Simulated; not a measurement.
CuI built on the wurtzite prototype, relaxed with r2SCAN: 3 runs in a PAW code, each a construction of maximally localised Wannier functions. The symmetry is P6_3mc (No. 186, hexagonal); a = 4.246 Å, c = 7.001 Å in the conventional setting, 27.33 Å³ an atom. Cu has 4 I at 2.60–2.61 Å; I has 4 Cu at 2.60–2.61 Å. Note: simulated data, non-magnetic, for a generated structure that need not be the stable one.

```yaml
crystal:
  lattice:
    - [4.24646, 0.00000, 0.00000]
    - [-2.12323, 3.67754, 0.00000]
    - [0.00000, 0.00000, 7.00056]
  atoms:
    - { symbol: Cu, position: [0.33333, 0.66667, 0.00154] }
    - { symbol: Cu, position: [0.66667, 0.33333, 0.50154] }
    - { symbol: I, position: [0.33333, 0.66667, 0.37346] }
    - { symbol: I, position: [0.66667, 0.33333, 0.87346] }
```

Windows count from the top of the filled bands; a dash means that no such window was set (without an outer window there is no disentanglement).

```tsv
functional	SCF mesh	trial orbitals	functions	mesh	window (eV)	frozen (eV)	Ω total (Å²)	Ω invariant (Å²)	largest spread (Å²)	least projectability	interpolation miss of the model's filled bands (eV, to the nearest computed level)
PBE	6×6×4	Cu d, I p	16	6×6×2	–	–	19.79	18.84	2.40	0.87	0.128
r2SCAN	6×6×4	Cu d, I p	16	6×6×2	–	–	19.31	18.44	2.34	0.88	0.100
HSE06	6×6×2	Cu d, I p	16	6×6×2	–	–	18.65	17.91	2.30	0.89	–
```

A dash in the last column means that the miss wasn't evaluated.

No spin-orbit coupling is included; it can move band edges with weight on the heavy atoms by tenths of an eV.

Run times: 3 timed runs behind this (inputs of 4 atoms) took 10 s to 2.6 min of wall time each, on 4 threads of Arm Neoverse V2. Launch command: `dft run input.yaml --threads 4 --pin off --max-ram 3686MiB --backend cpu --events-out ev --progress --plain --runs-dir out`. The hosts were shared, so the times are rough. The program was a development build.
